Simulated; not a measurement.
The cell was built from the D03 type and relaxed in the same program, and has space group Fm-3m; it needn't be a known or the stable phase.

An input for Li3Sb and the output that it gave: DFT, PBE, all-electron LAPW, scalar-relativistic.

Command: `dft run input.yaml --threads 1 --pin off --max-ram 3072MiB --backend cpu --events-out ev --progress --plain --runs-dir out` The run took 16 s on 1 thread of Arm Neoverse V1, with other jobs on the host.

```yaml
crystal:
  lattice:
    - [0.0, 3.2749127912, 3.2749127912]
    - [3.2749127912, 0.0, 3.2749127912]
    - [3.2749127912, 3.2749127912, 0.0]
  atoms:
    - { symbol: Sb, position: [0.0, 0.0, 0.0] }
    - { symbol: Li, position: [0.5, 0.5, 0.5] }
    - { symbol: Li, position: [0.25, 0.25, 0.25] }
    - { symbol: Li, position: [0.75, 0.75, 0.75] }
kpoints:
  mp_grid: { grid: [11, 11, 11] }
  band_path:
    path:
      - [0.0, 0.0, 0.0]
      - [0.5, 0.0, 0.5]
      - [0.625, 0.25, 0.625]
      - [0.375, 0.375, 0.75]
      - [0.0, 0.0, 0.0]
      - [0.5, 0.5, 0.5]
      - [0.5, 0.25, 0.75]
      - [0.5, 0.0, 0.5]
    npoints: 14
scf:
  occupations: { method: fermi_dirac, width: 0.05 }
hamiltonian:
  xc: pbe
  pseudopotentials: { kind: all_electron, lapw: { basis_error: 0.001 } }
output:
  forces: true
  stress: true
  eigenvalues: true
  populations: true
  dos: { projected: true, de: 0.2, e_range: [-14, 8] }
```

Output:

```
Sb: projections on atomic orbitals take those of the free atom 1s2 2s2 2p6 3s2 3p6 3d10 4s2 4p6 4d10 5s2 5p3, of charge +0.00 (hamiltonian.pseudopotentials.projection_atoms)
Li: projections on atomic orbitals take those of the free atom 1s2 2s1, of charge +0.00 (hamiltonian.pseudopotentials.projection_atoms)
LAPW: plane waves up to 6.325 Å⁻¹, error target 1.0e-3 eV per atom; small_component_spin mean_spin; Li in spheres of 1.146 Å, 3 of its electrons in bands, Dirac shells []; Sb in spheres of 1.691 Å, 23 of its electrons in bands, Dirac shells []
Engine: dft
Pseudopotentials: kind: all_electron
Pseudopotential: Sb, LAPW, valence charge 23, Koelling and Harmon's equation, gaussian nucleus
Pseudopotential: Li, LAPW, valence charge 3, Koelling and Harmon's equation, gaussian nucleus
Functional definition: PBE
  parameter kappa = 0.804
  parameter beta = 0.06672455060314922
  exchange = pbe_x(kappa = kappa, mu = beta*pi^2/3)
  correlation = pbe_c(beta = beta)
Crystal: 4 atoms, lattice volume = 70.247 Å³
Basis set: ecut = 152.42660874218583 eV, 307 PW (Γ), exchange–correlation at level 2
Bands: 20, of which v1, the nominal top of the filled ones, is band 16 counted from 1 (15 counted from 0)
Symmetry: 48 space group operations
Space group: Fm-3m (ITA 225), of the structure as read, at distance tolerance 4.1e-5 Å
k-points: 56 of 1331
Non-local potential: Sb, projectors of the file, none
Non-local potential: Li, projectors of the file, none
Initial density: superposition of atomic densities (chi_scale 0.1, normalization cell, long waves kept (reshape's long-wave potential 0.00 eV rms))
Initial wavefunctions: plane waves of lowest kinetic energy (no species holds an atomic orbital)
Functional: x = pbe(κ = 0.804, μ = 0.2195149727645171), c = pbe(β = 0.06672455060314922)
iter 1 solved again at ethr=6.87e-4 eV; its pass at ethr=1.00e-1 eV (dr2=2.20e-1 eV) is discarded
SCF iter   1: F=—  HF=-176984.885025 eV  |F-HF|=—  |Δ(HF+E_count)|=         —  Δρ=1.09e-2  dr2=2.20e-1  ethr=6.87e-4  ⟨swp⟩=2.4  Hψ=7518  notcnv=0
preconditioner: auto → none  [insulator: Δε(μ)=0.916 eV  Ē_g=7.522 eV  σ=0.050 eV  W_gap=1.00  n_scr=14 (ndim 8)  ℏωp=12.5 eV  f_vac=0.000  D(μ)=0.00/eV (n_scr^D=0)  ε∞_Penn≈3.8]
SCF iter   2: F=—  HF=-176984.824985 eV  |F-HF|=—  |Δ(HF+E_count)|=   6.00e-2  Δρ=3.98e-3  dr2=2.57e-2  ethr=6.86e-4  ⟨swp⟩=2.1  Hψ=3350  notcnv=0  defer=1
iter 3 solved again at ethr=2.73e-6 eV; its pass at ethr=8.04e-5 eV (dr2=8.73e-4 eV) is discarded
SCF iter   3: F=—  HF=-176984.822024 eV  |F-HF|=—  |Δ(HF+E_count)|=   2.96e-3  Δρ=7.90e-4  dr2=8.70e-4  ethr=2.73e-6  ⟨swp⟩=2.0  Hψ=5538  notcnv=0
SCF iter   4: F=—  HF=-176984.822363 eV  |F-HF|=—  |Δ(HF+E_count)|=         —  Δρ=8.05e-5  dr2=3.89e-6  ethr=2.72e-6  ⟨swp⟩=2.0  Hψ=3140  notcnv=0
the basis was enlarged: its passes take 156.8 KiB over the memory plan, 1 of 1 planned eigensolver slots
SCF iter   5: F=—  HF=-176984.822374 eV  |F-HF|=—  |Δ(HF+E_count)|=   1.09e-5  Δρ=3.48e-5  dr2=1.89e-6  ethr=1.22e-8  ⟨swp⟩=3.0  Hψ=3324  notcnv=0
SCF iter   6: F=-176984.822373 eV  HF=-176984.822373 eV  |F-HF|=8.23e-8  |Δ(HF+E_count)|=   1.38e-6  Δρ=6.19e-6  dr2=2.32e-8  ethr=5.91e-9  ⟨swp⟩=2.0  Hψ=3138  notcnv=0
SCF 1 converged in 6 iterations: F = -176984.822373 eV  dr2 = 2.32e-8
NSCF: frozen V_eff on 99 k-points
SCF converged after 6 iterations
Free energy (F): -176984.822373 eV
Harris-Foulkes:  -176984.822373 eV  (|F-HF|=8.23e-8)
Internal energy: -176984.822364 eV  (E = F + TS)
E sigma→0 (E₀):  -176984.822368 eV
Entropy (-TS):   -0.000009 eV (-0.002 meV/atom)
Fermi energy:    6.992370 eV
--- Per-component energies (eV) ---
  E_band       = -1237.969202
  E_kinetic    = 186482.369139
  E_xc         = -4798.816152
  E_electrostatic = -358668.375351  (all electrons and nuclei)
  E_smearing   = -0.000009  (= −TS)
  E_closure    = 0.000000  (closes the sum)
  E_atoms      = -176972.418369  (free atoms, spherical and without spin; not in F)
  Σ components = -176984.822373   (vs F -176984.822373, Δ=0.00e0)
  Basis errors (estimates in eV, not in F): energy 3.6e-4 per atom: plane waves 3.3e-4 (1.7e-4 summed), levels above the bands 5.4e-33, relativity 6.3e-9, radial functions 2.3e-5, core shells 1.7e-11; eigenvalues (radial functions only) 2.5e-6; not estimated: angular momenta, meshes, grids; target (lapw.basis_error) 1.0e-3; muffin-tin radii Li 1.146 Å, Sb 1.691 Å
--- Forces (eV/Å), atoms counted from 1 ---
  atom   1  Sb    -0.00000000     0.00000000     0.00000000
  atom   2  Li     0.00000000    -0.00000000    -0.00000000
  atom   3  Li    -0.00000000    -0.00000000    -0.00000000
  atom   4  Li     0.00000000    -0.00000000     0.00000000
  max |Σ_I F_I| component: 7.52e-18 eV/Å
--- Stress (GPa, compression-positive) ---
        0.009067       0.000000      -0.000000
        0.000000       0.009067      -0.000000
       -0.000000      -0.000000       0.009067
  P = ⅓ Tr σ = 0.0091 GPa (0.091 kbar)
--- Band table (eV; the first three rows and the last of 56) ---
  k-point 0: bands = ["-136.5147", "-89.4799", "-89.4799", "-89.4799", "-40.3255", "-39.4543", "-39.4456", "-21.2939", "-21.2939", "-21.2939", "-21.2824", "-21.2824", "-2.7109", "6.5857", "6.5857", "6.5857", "8.8771", "9.5725", "9.5725", "9.5725"]
  k-point 1: bands = ["-136.5147", "-89.4799", "-89.4799", "-89.4799", "-40.3254", "-39.4541", "-39.4458", "-21.2938", "-21.2938", "-21.2938", "-21.2824", "-21.2824", "-2.6678", "5.9756", "6.5057", "6.5057", "9.0712", "9.7250", "9.7250", "10.0359"]
  k-point 2: bands = ["-136.5147", "-89.4799", "-89.4799", "-89.4799", "-40.3253", "-39.4536", "-39.4463", "-21.2935", "-21.2935", "-21.2935", "-21.2824", "-21.2824", "-2.5453", "4.9318", "6.3277", "6.3277", "9.0755", "9.8313", "9.8313", "11.0554"]
  k-point 55: bands = ["-136.5147", "-89.4799", "-89.4799", "-89.4799", "-40.3249", "-39.4502", "-39.4499", "-21.2926", "-21.2922", "-21.2912", "-21.2827", "-21.2818", "-1.7692", "3.6846", "3.6880", "4.2993", "9.1952", "10.1775", "11.4817", "11.9443"]
--- Löwdin populations: 4 sites ---
  site symbol       q [e]
     0     Sb     52.4110
     1     Li      2.4346
     2     Li      2.4454
     3     Li      2.4454
  spilling = 0.004394 (of n_electrons = 60.000000)
```
